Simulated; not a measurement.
Phases of MgF2 at 0.023 GPa

Structure types of MgF2 are relaxed in primitive cells with their symmetry kept at 0.023 GPa, on PAW files; LAPW relaxes the small cells further and takes the PAW cell for the others (marked *). The enthalpy is E + pV at zero temperature, without zero-point motion. Only the types listed were tried, and differences under about 5 meV/atom are mesh noise. The real phase may be another.

All numbers are PBE results (scalar-relativistic) from the program, with Fermi–Dirac smearing of 0.08 eV, no spin polarisation. Methods: LAPW: all electrons, basis error target 0.5 meV/atom; PAW: frozen-core files, cutoff 420 eV.

k meshes: rutile 7×7×10, fluorite 11×11×11.

```csv
start type,ends as,"a, b, c (Å)",V (Å³/atom),"H − H(lowest), LAPW (meV/atom)"
rutile*,"rutile, P4_2/mnm","4.697, 4.697, 3.093",11.38,0.0
fluorite,"fluorite, Fm-3m","4.999, 4.999, 4.999",10.41,?
```

**Question.** Fill in "H − H(lowest), LAPW (meV/atom)" for the row "fluorite".

**Answer.** 157.7.

Time and hardware: 4 timed runs behind this (inputs of 3 to 6 atoms) took 18 to 59 s of wall time each, on 2 threads of Intel Xeon at 2.5 GHz (Skylake/Cascade Lake). The hosts were shared, and the program was a development build.
